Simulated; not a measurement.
The elements of this relaxed trial crystal are hidden behind letters.

```
lattice vectors (Å)
  -2.4002    2.4002    5.8747
   2.4002   -2.4002    5.8747
   2.4002    2.4002   -5.8747
fractional positions
X 0.2282 0.2282 0.0000
X 0.7718 0.7718 0.0000
Z 0.5000 0.0000 0.5000
Z 0.0000 0.5000 0.5000
Q 0.0000 0.0000 0.0000
```

Computed with DFT PBE, scalar-relativistic, plane waves, PAW. Settings of the last relaxation (5-atom cell): 420 eV, 10×10×10 k points, Gaussian smearing of 0.10 eV, no spin polarisation.

* Space group: I4/mmm (No. 139)
* Conventional cell: a = 4.800 Å, c = 11.749 Å
* Volume per atom: 27.08 Å³
* Density: 5.78 g/cm³
* Formation energy: −1.11 eV/atom
* Gap on the 10×10×10 mesh of the 5-atom cell: 0 eV (a metal)

Energies are uncorrected and count from the elements' standard states at the same level.

Question: X is a lanthanide, Z is a d-block element of period 5 and Q is a p-block element of period 2. Which elements are they?

Answer: X = La, Z = Y, Q = O, so the formula is La2Y2O. Density times volume gives a mean mass of 5.78 × 27.08/1.6605 = 94.3 u per atom, and this set has 94.3 u. Around La lie 1 O at 2.68 Å, 4 La at 3.43 Å, 4 Y at 3.60 Å and 4 Y at 3.99 Å; around Y lie 2 O at 2.40 Å, 4 Y at 3.39 Å, 4 La at 3.60 Å and 4 La at 3.99 Å; around O lie 4 Y at 2.40 Å and 2 La at 2.68 Å. Other sets within the hints have nearly the same mass, so mass alone doesn't settle it; this one was computed.

A structure relaxed within its symmetry needn't be a true minimum. Another cell of the same search, in I4/mmm, lies 23 meV/atom lower, so this cell isn't the stable form at this level.

Run times: 3 of the runs behind this (PBE cell relaxation; inputs of 5 atoms) took 38 s to 2.4 min of wall time each, on one thread of Arm Neoverse V2. Launch command: `dft run input.yaml --threads 1 --pin off --max-ram 2560MiB --backend cpu --events-out ev --progress --plain --runs-dir out`. The hosts were shared, and the program was a development build.
